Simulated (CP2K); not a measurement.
Crystal: TaN.

```xyz
2
Lattice="3.5230 0.0000 0.0000 1.7615 3.0510 0.0000 1.7615 1.0170 2.8765" Properties=species:S:1:pos:R:3 pbc="T T T"
Ta    0.0000    0.0000    0.0000
N     1.7615    1.0170    0.7191
```

The cell comes from a database or a generator and needn't be the stable form of this composition.

Base run:

```yaml
Program: CP2K 2026.2
Functional: PBEsol
Potentials_or_basis: POTENTIAL_UZH Ta GTH-PBE-q13, N GTH-PBE-q5; TZVP-MOLOPT-PBE-GTH basis
Density_cutoff: 9184 eV
k_mesh: 9 × 9 × 9
Occupations: fermi-dirac, width 0.05 eV
Spin: no spin polarisation
```

Its results: band gap on the k mesh none (metal or under the smearing width); pressure -31.6 GPa.

Q: The run is repeated on the same cell with these changes: functional from PBEsol to BLYP. What comes out?

A: Band gap on the k mesh none (metal or under the smearing width); pressure -21.0 GPa.

BLYP binds less tightly than PBEsol, so the same cell stands under more pressure.

Caveats: the potentials were made for another functional, which shifts forces and pressure; the basis of atomic orbitals isn't converged, which shifts pressures, moduli and gaps; the pressure on the cell as given is tens of GPa (some runs); spin-orbit coupling is left out, which moves the levels of the heavy elements (some runs).

Wall-clock times with 2 atoms in the input: PBEsol band structure, 73 s; BLYP single point, 92 s. They ran on one thread of Arm Neoverse V1. Launch command of the longer: `OMP_NUM_THREADS=1 cp2k.psmp -i tan_scf.inp -o tan_scf.out`. This isn't a like-for-like benchmark. The hosts were shared with other jobs, which can slow a run.
